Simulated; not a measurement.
Method: DFT PBE, scalar-relativistic, plane waves, PAW, and for the lanthanide a 4f-in-core norm-conserving potential. Settings: cutoff 770 eV, Γ-centred meshes spaced at most about 0.3 Å⁻¹, and about 0.25 Å⁻¹ or finer for metals (2π included), Gaussian smearing. No spin polarisation.

All energies are static (0 K, no zero-point motion).

Two relaxed structures of ErSc₂Sb₃:

A.

```
CELL_PARAMETERS angstrom
-2.11081 2.99561 6.32837
2.11081 -2.99561 6.32837
2.11081 2.99561 -6.32837
ATOMIC_POSITIONS crystal
Er 0.00000 0.50000 0.50000
Sc 0.66461 0.16461 0.50000
Sc 0.33539 0.83539 0.50000
Sb 0.17339 0.17339 0.00000
Sb 0.82661 0.82661 0.00000
Sb 0.50000 0.50000 0.00000
```

B.

```
CELL_PARAMETERS angstrom
4.22562 0.00000 0.00000
-2.11281 3.65950 0.00000
0.00000 0.00000 10.33405
ATOMIC_POSITIONS crystal
Er 0.00000 0.00000 0.00000
Sc 0.33333 0.66667 0.66200
Sc 0.66667 0.33333 0.33800
Sb 0.33333 0.66667 0.17736
Sb 0.66667 0.33333 0.82264
Sb 0.00000 0.00000 0.50000
```

Question: Which arrangement of the elements on these sites is preferred, and by what margin?

Answer: They are level within the accuracy (5 meV/atom apart, with B the lower in these runs). The two share one framework of sites and differ in which element sits where. A has Er and Sc ordered on rock salt sites, space group Immm (No. 71), 26.7 Å³/atom and no gap on its mesh; B has Er and Sc ordered on rock salt sites, space group P-3m1 (No. 164), 26.6 Å³/atom and no gap. Counting Sb atoms around Er and Sc (those within 1.25 times the shortest such distance or 1.15 times the sum of covalent radii, 1.27 where that leaves under three), A and B both have Er 6, Sc 6. In A, Er is surrounded by 6 Sb at 3.00–3.04 Å; around Sc lie 6 Sb at 2.94–3.00 Å; Sb on a site of symmetry mm2 is surrounded by 4 Sc at 2.94–3.00 Å and 2 Er at 3.04 Å; 1 more site not described. In B, Er has 6 Sb at 3.05 Å; around Sc lie 6 Sb at 2.95–2.96 Å; Sb on a site of symmetry 3m is surrounded by 3 Sc at 2.95 Å and 3 Er at 3.05 Å; 1 more site not described. Both come from invented guesses.

The k mesh leaves some 4 meV/atom of noise in the energy of each metallic cell. Spin–orbit coupling, which can matter for Sb, is left out. Cells relaxed within their symmetry can be saddle points.

The lanthanide is trivalent by construction, without f bands, f moments or other valences.
